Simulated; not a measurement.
# SrCuO2: the cost of one run

Method: DFT PBE, scalar-relativistic, plane waves, PAW.

Spin polarisation is switched off on purpose; where the compound carries moments, volume, stiffness and gap are then not the real material's.

**1. Starting point**

The structure is orthorhombic, space group Cmcm (No. 63). Conventional cell: a = 3.565 Å, b = 16.326 Å, c = 3.921 Å, α = 90.00°, β = 90.00°, γ = 90.00°. Around Sr (site symmetry m2m) lie 7 O at 2.50 to 2.65 Å. Cu (site symmetry m2m) has 4 O at 1.89 to 1.96 Å as nearest neighbours. Around O (site symmetry m2m) lie 3 Cu at 1.89 to 1.96 Å and 2 Sr at 2.57 Å. O (site symmetry m2m) has 1 Cu at 1.91 Å and 5 Sr at 2.50 to 2.65 Å as nearest neighbours.

Structure file:

```xyz
8
Lattice="1.7825 -8.1630 0.0000 1.7825 8.1630 0.0000 0.0000 0.0000 3.9210" Properties=species:S:1:pos:R:3 pbc="T T T"
Sr    1.7825   -2.7526    0.9802
Sr    1.7825    2.7526    2.9407
Cu    1.7825   -7.1671    0.9802
Cu    1.7825    7.1671    2.9407
O     1.7825    7.2651    0.9802
O     1.7825   -7.2651    2.9407
O     1.7825   -5.2570    0.9802
O     1.7825    5.2570    2.9407
```

**2. Full relaxation**

Contents of input.yaml:

```yaml
crystal:
  lattice:
    - [1.7825, -8.162995, 0.0]
    - [1.7825, 8.162995, 0.0]
    - [0.0, 0.0, 3.921]
  atoms:
    - { symbol: Sr, position: [0.6686, 0.3314, 0.25] }
    - { symbol: Sr, position: [0.3314, 0.6686, 0.75] }
    - { symbol: Cu, position: [0.939, 0.061, 0.25] }
    - { symbol: Cu, position: [0.061, 0.939, 0.75] }
    - { symbol: O, position: [0.055, 0.945, 0.25] }
    - { symbol: O, position: [0.945, 0.055, 0.75] }
    - { symbol: O, position: [0.822, 0.178, 0.25] }
    - { symbol: O, position: [0.178, 0.822, 0.75] }
basis:
  ecutwfc: 420
  ecutrho_ratio: 4
kpoints:
  mp_grid: { grid: [8, 8, 8] }
hamiltonian:
  xc: pbe
scf:
  occupations: { method: gaussian, width: 0.05 }
output:
  forces: true
  stress: true
  eigenvalues: true
relax:
  f_tol: 0.01
  max_steps: 60
  cell: { stress_tol: 0.04 }
```

Launch:

```
dft run input.yaml --threads 2 --pin off --max-ram 5120MiB --backend cpu --events-out ev --progress --plain --runs-dir out
```

Q: Estimate wall time and peak memory on 2 threads of Arm Neoverse V1, shared host.

About 3 min, with a peak of 0.71 GiB.
